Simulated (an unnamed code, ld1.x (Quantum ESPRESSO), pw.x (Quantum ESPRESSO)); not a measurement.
**aluminium (Al): does the ultrasoft potential hold in the solid?**

```json
{"Element": "aluminium (Al)", "Generator": "ld1.x (Quantum ESPRESSO) 7.5", "Type": "ultrasoft", "Functional": "LDA (PW92)", "Relativity": "scalar-relativistic", "Frozen core": "[Ne]", "Valence charge": "3", "Reference configuration": "3s2 3p1", "Partial waves": "3s (bound): rcut 1.75, rcutus 2.15 bohr; 3s channel at 1.15 Ry: rcut 1.75, rcutus 2.15 bohr; 3p (bound): rcut 1.70, rcutus 2.20 bohr; 3p channel at 0.2 Ry: rcut 1.70, rcutus 2.20 bohr; 3d channel at 0.35 Ry: rcut 2.25, rcutus 2.55 bohr; 3d channel at 1.65 Ry: rcut 2.25, rcutus 2.55 bohr", "Local potential": "all-electron potential smoothed inside 1.75 bohr (lloc = -2)", "Core correction": "a·sin(br)/r model core inside 2.15 bohr", "Augmentation charge": "PSQ, inside the norm-conserving radii"}
```

Atomic tests: cutoffs needed: 6 Ry and 8 Ry (the cutoffs (Ry, on a coarse ladder) from which the occupation-weighted sum of valence levels, in a spherical-Bessel basis at the reference potential, stays within 10 and 1 mRy of its value at 400 Ry); ghost test: no extra level below or beside the all-electron valence levels (s, p, d, f tested) (spherical-Bessel basis up to 400 Ry, 20 bohr box); largest excitation error: +51 meV (all-electron minus pseudo) for 3s1 3p0, out of 7 test configurations.

Crystal test: bcc Al in pw.x 7.5, no spin, 14³ k-points, Fermi–Dirac smearing 0.01 Ry, cutoffs 40/320 Ry. The reference is all-electron LAPW (unnamed code) with the same functional, mesh and smearing; V0 and B0 come from Birch–Murnaghan fits to the pressures at five volumes. Errors are pseudo minus all-electron; Δ is the rms difference of the E(V) curves that follow from these fits, minima aligned, over ±6 % about the mean V0. Mesh and smearing are coarse, so the numbers serve the comparison and aren't converged zero-temperature values; the lattice is a test structure that the element need not adopt.

| V (Å³/atom) | P all-electron (GPa) | P pseudo (GPa) |
| --- | --- | --- |
| 15.411 | 4.35 | 4.28 |
| 15.816 | 2.08 | 2.04 |
| 16.222 | 0.10 | 0.08 |
| 16.628 | -1.63 | -1.63 |
| 17.033 | -3.14 | -3.14 |

All-electron: a0 = 3.191 Å (V0 = 16.24 Å³/atom), B0 = 73.6 GPa.

Pseudopotential: mean pressure error (GPa): -0.03; a0 (Å): 3.191; a0 error (%): -0.01; B0 error (%): -0.9; Δ (meV/atom): 0.1.

Task: At the middle volume, how do free energy and pressure move when the wave cutoff is lowered (ecutrho held at 320 Ry)?

Result:

```csv
cutoff (Ry),shift of F (meV/atom),shift of P (GPa)
18,+1.3,-0.01
24,+0.6,-0.00
32,+0.1,-0.00
```

The run at the middle volume (104 k-points, 6 iterations) took about 5.4 s on one core of a shared host (Intel(R) Xeon(R) Platinum 8375C CPU @ 2.90GHz, 96 threads, 744 GiB, load 44).
